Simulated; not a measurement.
A relaxed cell of Be₃Se₂O is given with its symmetry left out. The cell was found from a structure generator's guess, not taken from experiment.

Method: DFT PBE, scalar-relativistic, plane waves, PAW. Cutoff 420 eV, Γ-centred mesh, Gaussian smearing, no spin polarisation.

```
Be Se O
1.0
     3.30921    0.00000    0.00000
    -1.65460    2.86586    0.00000
     0.00000    0.00000   23.45445
Be Se O
6 4 2
Cartesian
  0.0000 0.0000 5.8636
  0.0000 0.0000 17.5908
  0.0000 1.9106 12.4221
  0.0000 1.9106 22.7595
  1.6546 0.9553 11.0323
  1.6546 0.9553 0.6949
  0.0000 1.9106 10.1224
  0.0000 1.9106 1.6048
  1.6546 0.9553 13.3320
  1.6546 0.9553 21.8496
  0.0000 1.9106 5.8636
  1.6546 0.9553 17.5908
```

Formation energies are uncorrected and refer to the elements' standard structures at the same level (O₂ as a molecule).

Problem. What space group does it have?

Solution. P6_3/mmc (No. 194). Conventional cell: a = 3.309 Å, c = 23.454 Å. Around Be on a site of symmetry -6m2 lie 3 O at 1.91 Å; Be on a site of symmetry 3m is surrounded by 3 Se at 2.12 Å, 1 Se at 2.30 Å and 3 Be at 2.36 Å; Se is surrounded by 3 Be at 2.12 Å and 1 Be at 2.30 Å; O is surrounded by 3 Be at 1.91 Å.

Problem. How far does it lie from the elements in energy?

Solution. −0.806 eV/atom. A negative formation energy is needed for stability but isn't enough: competing phases decide.

Problem. Is it a metal?

Solution. No, the gap on the 12×12×2 mesh is 1.05 eV.

The last run used a 12×12×2 mesh (in the run's order of axes) for its 12-atom cell and Gaussian smearing of 0.02 eV. No dispersion correction is applied, so the spacing and binding between layers, chains or molecules are poorly described. Kohn–Sham gaps at this level usually fall short of measured ones. The reference form of Se is held partly by dispersion forces, which this level lacks. A structure relaxed within its symmetry needn't be a true minimum.

Wall times with 12 atoms in the input, where recorded: PBE single point (2 runs), 11 to 45 s each; PBE cell relaxation (2 runs), 5.6 to 7.7 min each. They ran on one thread of Intel Xeon at 2.7 GHz. Launch command: `dft run input.yaml --threads 1 --pin off --max-ram 2560MiB --backend cpu --events-out ev --progress --plain --runs-dir out`. Each time covers all that its run computed. The hosts were shared, and the program was a development build.
